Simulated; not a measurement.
The cell below belongs to a search over invented structures; it isn't taken from experiment.

Input and command of a plane-wave DFT calculation:

```yaml
crystal:
  lattice:
    - [0.0, 3.5081620378, 3.5081620378]
    - [3.5081620378, 0.0, 3.5081620378]
    - [3.5081620378, 3.5081620378, 0.0]
  atoms:
    - { symbol: "Y", position: [0.5, 0.5, 0.5] }
    - { symbol: F, position: [0.0, 0.0, 0.0], spin: 0.64 }
    - { symbol: F, position: [0.0, 0.5, 0.0], spin: 0.64 }
    - { symbol: F, position: [0.5, 0.0, 0.0], spin: 0.64 }
    - { symbol: F, position: [0.0, 0.5, 0.5], spin: 0.64 }
    - { symbol: F, position: [0.5, 0.0, 0.5], spin: 0.64 }
    - { symbol: F, position: [0.0, 0.0, 0.5], spin: 0.64 }
    - { symbol: F, position: [0.5, 0.5, 0.0], spin: 0.64 }
basis:
  ecutwfc: 420
kpoints:
  mp_grid: { grid: [10, 10, 10] }
hamiltonian:
  xc: pbe
scf:
  occupations: { method: gaussian, width: 0.1 }
output:
  forces: true
  stress: true
  eigenvalues: true
  populations: true
  write_density: true
  write_potential: true
  elf: true
  volumetric_format: npy
magnetization:
  spin_polarized: true
relax:
  adjacent_minimum: "off"
  f_tol: 0.01
  max_steps: 80
  cell: { stress_tol: 0.05 }
```

```bash
dft run input.yaml --threads 1 --pin off --max-ram 2048MiB --backend cpu --events-out ev --progress --plain --runs-dir out
```

Processor: Arm Neoverse V2, 1 thread, on a host shared with other jobs.

Q: Estimate time, memory and problem size.

A: About 69 s, peak memory 0.53 GiB. It solves 41 bands at 47 k points (after reduction by symmetry) with about 1687 plane waves (on the last cell), in 28 SCF iterations over 3 ionic steps.
